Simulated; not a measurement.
Method: DFT PBE, scalar-relativistic, plane waves, PAW. All cells share a 420 eV cutoff and Γ-centred k meshes spaced about 0.3 Å⁻¹ or finer (0.25 for metals, 2π included). Collinear spin in cells that started with moments and kept them past the coarse steps, no spin elsewhere.

Temperature and zero-point effects are left out. All come from trial cells, and lower structures may exist.

Question: Order these relaxed structures of CsLiCr2Te2S3 by energy, lowest first, with the energy over the lowest of them.
A. Space group Cm (No. 8), monoclinic, a = 6.843 Å, b = 10.361 Å, c = 7.978 Å, β = 111.2°. Cs has 5 S at 3.58–3.92 Å, 1 Li at 4.01 Å and 6 Te at 4.15–4.36 Å; Li has 1 S at 2.42 Å, 2 S at 2.56 Å, 2 Te at 3.02 Å, 4 Cr at 3.10–3.27 Å and 1 Cs at 4.01 Å; Cr has 3 S at 2.20–2.25 Å and 1 Te at 2.51 Å; around Te lie 1 Cr at 2.51 Å, 1 Li at 3.02 Å, 1 Te at 3.20 Å, 1 S at 3.55 Å, 1 Cr at 3.59 Å, 3 S at 3.84–3.93 Å, 2 Te at 3.95 Å, 3 Cs at 4.15–4.36 Å and 1 S at 4.26 Å; S on a site of symmetry 1 is surrounded by 2 Cr at 2.24–2.25 Å, 1 Li at 2.56 Å, 3 S at 3.44–3.53 Å, 2 Cs at 3.76–3.92 Å, 2 Te at 3.84–3.93 Å and 1 S at 3.85 Å; 1 more site not described.
B. Space group Pm (No. 6), monoclinic, a = 7.057 Å, b = 3.981 Å, c = 9.084 Å, β = 107.1°. Cs is surrounded by 3 S at 3.44–3.50 Å, 3 Te at 3.93–4.13 Å, 2 Cs at 3.98 Å and 1 Cr at 4.03 Å; Li has 3 S at 2.21–2.30 Å, 1 S at 2.63 Å, 3 Cr at 2.81–2.88 Å and 2 Te at 2.89 Å; Cr on its first site has 5 S at 2.47–2.63 Å, 1 Te at 2.79 Å, 2 Li at 2.81 Å, 4 Cr at 3.79–3.98 Å, 2 Te at 3.89–3.95 Å and 1 Cs at 4.03 Å; Te on its first site is surrounded by 3 Cr at 2.76–2.79 Å, 2 S at 3.48 Å, 3 Te at 3.78–3.98 Å, 2 Cs at 3.93–4.13 Å and 4 S at 4.09–4.19 Å; S on its first site is surrounded by 2 Li at 2.21 Å, 1 Te at 2.48 Å, 1 Cr at 2.51 Å, 2 S at 3.30 Å and 1 Cs at 3.50 Å; 4 more sites not described.
C. Space group P3m1 (No. 156), trigonal, a = 3.604 Å, c = 19.067 Å. Around Cs lie 3 S at 3.38 Å, 6 Cs at 3.60 Å and 3 Te at 3.77 Å; Li is surrounded by 6 S at 2.63–2.66 Å; Cr on its first site is surrounded by 3 S at 2.40 Å and 3 Te at 2.74 Å; around Te on its first site lie 6 Te at 3.60 Å and 3 Cs at 3.77 Å; around S on its first site lie 3 Cr at 2.45 Å and 3 Li at 2.63 Å; 4 more sites not described.

Answer: C (0 meV/atom), B (11 meV/atom), A (52 meV/atom). Forms: C P3m1, moments up to 2.7 μB; B Pm, moments up to 2.9 μB; A Cm, moments up to 2.0 μB. Counting S or Te atoms around Cr, Cs and Li (for each partner element, those within 1.25 times its shortest distance or 1.15 times the sum of covalent radii, where it is the nearest in units of that sum or under 1.3): C has Cs 6, Li 6, Cr 6; B has Cs 6, Li 6, Cr 6; A has Cs 11, Li 5, Cr 4.

The k mesh leaves some 4 meV/atom of noise in the energy of each metallic cell. No dispersion correction is applied, so the spacing and binding between layers, chains or molecules are poorly described (P3m1), and this can change margins and order among such cells. These runs have no spin–orbit coupling, which can matter for Te. Kohn–Sham gaps at this level usually fall short of measured ones. The missing spin–orbit coupling can work the other way here. No Hubbard U is applied to the 3d shell of Cr. Another magnetic order may lie lower. With atoms moved at random, Cm (by 41 meV/atom) fell into a lower structure. The P3m1 cell has imaginary phonons, to 81i cm⁻¹ on its k mesh, which in a cell without a gap can be an artefact. Without a clear test, and held by symmetry: Pm. Some candidate types were left out of the draw beforehand, so a known form may be missing.

Wall time of the runs with 9 atoms in the input, where recorded: PBE single point (3 runs), 13 to 30 s each; PBE cell relaxation (3 runs), 1.8 to 4.8 min each. They ran on 5 threads of Intel Xeon Platinum 8259CL (Skylake/Cascade Lake). Launch command: `dft run input.yaml --threads 5 --pin off --max-ram 17920MiB --backend cpu --events-out ev --progress --plain --runs-dir out`. This isn't a like-for-like benchmark. The hosts were shared, so the times are rough. The program was a development build.
